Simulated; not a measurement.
A generator proposed this cell of ScB₂Sb₃.

```cif
data_structure
_symmetry_space_group_name_H-M 'Cmmm'
_symmetry_Int_Tables_number 65
_cell_length_a 6.5314
_cell_length_b 9.9599
_cell_length_c 3.2507
_cell_angle_alpha 90.000
_cell_angle_beta 90.000
_cell_angle_gamma 90.000
_cell_volume 211.47
loop_
_atom_site_label
_atom_site_type_symbol
_atom_site_symmetry_multiplicity
_atom_site_Wyckoff_symbol
_atom_site_fract_x
_atom_site_fract_y
_atom_site_fract_z
_atom_site_occupancy
Sc1 Sc 2 b 0.50000 0.00000 0.00000 1
B1 B 4 i 0.50000 0.28437 0.00000 1
Sb1 Sb 2 a 0.00000 0.00000 0.00000 1
Sb2 Sb 4 f 0.25000 0.75000 0.50000 1
```

The calculation used DFT PBE, scalar-relativistic, plane waves, PAW. Cutoff 420 eV; k points 4×4×6 on the computed 6-atom cell (Γ-centred); Gaussian smearing, width 0.10 eV; no spin polarisation.

Formation energies are uncorrected and refer to the elements' standard structures at the same level.

**Question.** How far from equilibrium is it?

**Answer.** The pressure is 13.1 GPa (the mean over three directions, positive in compression), the largest force is 1.66 eV/Å, and the energy is +0.73 eV/atom against the elements. The shortest distance is 2.15 Å.

**Question.** Is it a good guess?

**Answer.** A fair one: relaxing gains about 0.17 eV/atom (the start's value is from the coarse mesh, so the gain is rough) in 16 ionic steps and ends at +0.55 eV/atom on the finer mesh. The symmetry stays Cmmm (No. 65). The volume per atom grows by 10.3 %, from 17.6 to 19.4 Å³. The shortest distance goes from 2.15 Å (B–Sb) to 2.42 Å (B–Sb). Conventional cell: a = 6.745 Å, b = 9.968 Å, c = 3.470 Å. Sc is surrounded by 2 B at 2.46 Å, 10 Sb at 3.37–3.47 Å and 2 Sc at 3.47 Å; around B lie 5 Sb at 2.42–2.53 Å and 1 Sc at 2.46 Å; around Sb on a site of symmetry mmm lie 2 B at 2.53 Å and 2 Sc at 3.37 Å; 1 more site not described.

The last run used an 8×8×12 mesh (in the run's order of axes) for its 6-atom cell and Gaussian smearing of 0.10 eV. These runs have no spin–orbit coupling, which can matter for Sb. The relaxation can't lower the symmetry of the start, and the grade says only how near the guess is to its own end. Symmetry constrained the relaxation, so the result can be a saddle point. Another cell of ScB2Sb3 relaxed alike, in Pm, lies 158 meV/atom lower, so this cell isn't the stable form at this level.

Wall times with 6 atoms in the input, where recorded: PBE single point (2 runs), 5.3 to 27 s each; PBE cell relaxation (3 runs), 52 s to 6 min each. They ran on one thread of Intel Xeon at 2.7 GHz. Launch command: `dft run input.yaml --threads 1 --pin off --max-ram 2560MiB --backend cpu --events-out ev --progress --plain --runs-dir out`. This isn't a like-for-like benchmark. The hosts were shared with other jobs. The program was a development build.
